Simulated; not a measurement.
**Candidate structures of LaBi**

Level of theory: DFT, PBE, all-electron LAPW, scalar-relativistic.

Each cell is taken as listed (from a database or a relaxation; residual pressures are under 0.6 GPa and forces under 0.08 eV/Å), on meshes of about 0.2 Å⁻¹ spacing; energies are extrapolated to zero smearing, with no zero-point or thermal terms. Other structures, the observed one among them, may be missing from this set and lie lower. No run is spin-polarised.

No spin–orbit coupling, which matters for the heavy atoms here.

(1) Order the structures by energy per atom, lowest first, and give the differences.
A.
```cif
data_structure
_symmetry_space_group_name_H-M 'F-43m'
_symmetry_Int_Tables_number 216
_cell_length_a 7.4074
_cell_length_b 7.4074
_cell_length_c 7.4074
_cell_angle_alpha 90.000
_cell_angle_beta 90.000
_cell_angle_gamma 90.000
_cell_volume 406.44
loop_
_atom_site_label
_atom_site_type_symbol
_atom_site_symmetry_multiplicity
_atom_site_Wyckoff_symbol
_atom_site_fract_x
_atom_site_fract_y
_atom_site_fract_z
_atom_site_occupancy
La1 La 4 a 0.00000 0.00000 0.00000 1
Bi1 Bi 4 d 0.25000 0.25000 0.75000 1
```
(zincblende type, relaxed by us; 10×10×10 mesh on the primitive cell, smearing 0.05 eV, P = 0.0 GPa)
B.
```cif
data_structure
_symmetry_space_group_name_H-M 'Fm-3m'
_symmetry_Int_Tables_number 225
_cell_length_a 6.6595
_cell_length_b 6.6595
_cell_length_c 6.6595
_cell_angle_alpha 90.000
_cell_angle_beta 90.000
_cell_angle_gamma 90.000
_cell_volume 295.34
loop_
_atom_site_label
_atom_site_type_symbol
_atom_site_symmetry_multiplicity
_atom_site_Wyckoff_symbol
_atom_site_fract_x
_atom_site_fract_y
_atom_site_fract_z
_atom_site_occupancy
La1 La 4 a 0.00000 0.00000 0.00000 1
Bi1 Bi 4 b 0.50000 0.00000 0.00000 1
```
(rocksalt type, relaxed by us; 11×11×11 mesh on the primitive cell, smearing 0.05 eV, P = 0.0 GPa)

Results:

(1) B (0 meV/atom), A (537 meV/atom).

Of two timed runs behind this (inputs of 2 atoms), the shorter took 16 s of wall time and the longer 30 s, on one thread of Intel Xeon 6975P-C (Granite Rapids), where recorded. Some hosts were shared, and the program was a development build.
